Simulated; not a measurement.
MgSe (rocksalt), relaxed with r2SCAN in a plane-wave code. It is cubic, Fm-3m (No. 225); conventional cell a = 5.473 Å, 20.49 Å³ an atom. Around Mg lie 6 Se at 2.74 Å; around Se lie 6 Mg at 2.74 Å.

The axes x, y and z are those of this cell:
```yaml
crystal:
  lattice:
    - [0.00000, 2.73627, 2.73627]
    - [2.73627, 0.00000, 2.73627]
    - [2.73627, 2.73627, 0.00000]
  atoms:
    - { symbol: Mg, position: [0.00000, 0.00000, 0.00000] }
    - { symbol: Se, position: [0.50000, 0.50000, 0.50000] }
```

Unstrained: The PBE gap is indirect, 1.805 eV (Γ to X), below the direct gap of 2.529 eV at Γ. The r2SCAN gap is indirect, 2.477 eV (Γ to X), below the direct gap of 3.438 eV at Γ. HSE06 gives an indirect gap of 2.656 eV, from Γ to X; the least direct gap is 3.525 eV at Γ. Meshes: PBE 8×8×8, r2SCAN 8×8×8, HSE06 6×6×6. Strains are changes of length per length, and xy shears are angles. After each strain the atoms were relaxed again with r2SCAN within the symmetry that the strain leaves, so tilts or polar shifts that break it weren't tested; points keep the names that they have in the unstrained zone. No spin polarisation and no zero-point or thermal motion.

(1) Estimate what uniaxial +0.5 % along [111], other directions held does to the gap.

(2) Apply isotropic -2.0 % on every length. How far does the gap move, against the unstrained cell?

(3) One strain changed the r2SCAN stress by xx +0.07, yy +0.07, zz -0.05, xy -1.95 GPa (compression positive) and the gap by -0.238 eV (PBE), -0.252 eV (r2SCAN), -0.251 eV (HSE06). Which kind of strain was it, and roughly how large?

(4) One strain changed the r2SCAN stress by xx +2.04, yy +0.57, zz +0.57 GPa (compression positive) and the gap by -0.045 eV (PBE), -0.047 eV (r2SCAN), -0.048 eV (HSE06). Which kind of strain was it, and roughly how large?

(5) Estimate what uniaxial -4.0 % along z, other directions held does to the gap.

Answers

(1) PBE: the gap goes from 1.805 to 1.781 eV (-0.024 eV); with r2SCAN the top three valence levels at Γ, degenerate before, become 2+1 from the top over 49 meV. r2SCAN: the gap goes from 2.477 to 2.452 eV (-0.025 eV). HSE06: the gap goes from 2.656 to 2.629 eV (-0.027 eV). The r2SCAN energy rises by 0.2 meV an atom.

(2) PBE: the gap goes from 1.805 to 1.906 eV (+0.101 eV). r2SCAN: the gap goes from 2.477 to 2.582 eV (+0.105 eV). HSE06: the gap goes from 2.656 to 2.772 eV (+0.116 eV). The r2SCAN energy rises by 16.1 meV an atom.

(3) Xy shear, engineering strain (angle) +4.0 %. The pattern of the stress gives the kind; the size needs the stiffness, so it is an estimate.

(4) Uniaxial -1.5 % along x, other directions held. The pattern of the stress gives the kind; the size needs the stiffness, so it is an estimate.

(5) PBE: the gap goes from 1.805 to 1.691 eV (-0.114 eV); with r2SCAN the top three valence levels at Γ, degenerate before, become 2+1 from the top over 217 meV. r2SCAN: the gap goes from 2.477 to 2.358 eV (-0.119 eV). HSE06: the gap goes from 2.656 to 2.535 eV (-0.121 eV). The r2SCAN energy rises by 14.9 meV an atom.

The runs are scalar-relativistic, without spin-orbit coupling.

The meshes of the hybrids are coarse, so their gaps aren't converged to the digits shown.

The splittings at Γ are without spin-orbit coupling, which regroups them where it is of like size or larger.

Wall-clock times with 2 atoms in the input: PBE single point (6 runs), 1.4 to 2.9 s each; r2SCAN single point (6 runs), 3 to 4.7 s each; HSE06 single point (6 runs), 58 to 82 s each. They ran on 2 threads (processor not recorded). This isn't a like-for-like benchmark. The program was a development build.
